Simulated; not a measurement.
## ZnCr: convergence with smearing width

Crystal: ZnCr.

```
Zn Cr
1.0
     2.74121    0.00000    0.00000
     0.00000    2.74121    0.00000
     0.00000    0.00000    3.73239
Zn Cr
1 1
Direct
  0.50000 0.50000 0.50000
  0.00000 0.00000 0.00000
```

The cell was built by a generator and needn't be a form met in nature.

```yaml
Program: an electronic-structure code
Task: convergence study
Functional: PBE
Potentials_or_basis: JTH PAW
Cutoff: "1230 eV (not typed: the program's choice for these potentials)"
k_mesh: 8 × 8 × 6
Occupations: methfessel-paxton, width 0.3 eV
Spin: collinear spin, ferromagnetic start
Starting_moments: "[0.0, 3.0] μB"
```

These are the settings of the first run; the series varies smearing width, with any setting tied to it.

Hardware: 2 threads of Arm Neoverse V2, on a shared host.

Q: The values tried are 0.3 eV, 0.2 eV, 0.15 eV, 0.1 eV, 0.05 eV, 0.025 eV, 0.01 eV, 0.005 eV, loosest first. From which on does the absolute moment stay within 0.02 μB of the tightest run that finished?

A: From 0.15 eV on.

```
smearing width  energy less the tightest run, at zero smearing (meV/atom)  pressure (GPa)  absolute moment (μB)  SCF cycles  CPU time (s)  peak memory (GiB)
        0.3 eV                                                      -0.34           -9.35                  1.35          30           110               0.87
        0.2 eV                                                      -0.13           -9.32                  1.36          29           110               0.87
       0.15 eV                                                      -0.06           -9.23                  1.38          28           110               0.87
        0.1 eV                                                      -0.02           -9.19                  1.38          29           110               0.86
       0.05 eV                                                       0.12           -9.19                  1.39          28           110               0.87
      0.025 eV                                                       0.02           -9.21                  1.39          25           100               0.86
       0.01 eV                                                       0.00           -9.23                  1.39          33           110               0.86
      0.005 eV                                                       0.00           -9.23                  1.39          68           170               0.82
```

Against the tightest run, the energy stays within 1 meV/atom from 0.3 eV on; the pressure stays within 0.1 GPa from 0.2 eV on. Narrower smearing needs a denser k mesh, so at a fixed mesh the narrowest width isn't the most accurate. The tightest run that finished is the yardstick and may itself not be fully converged.
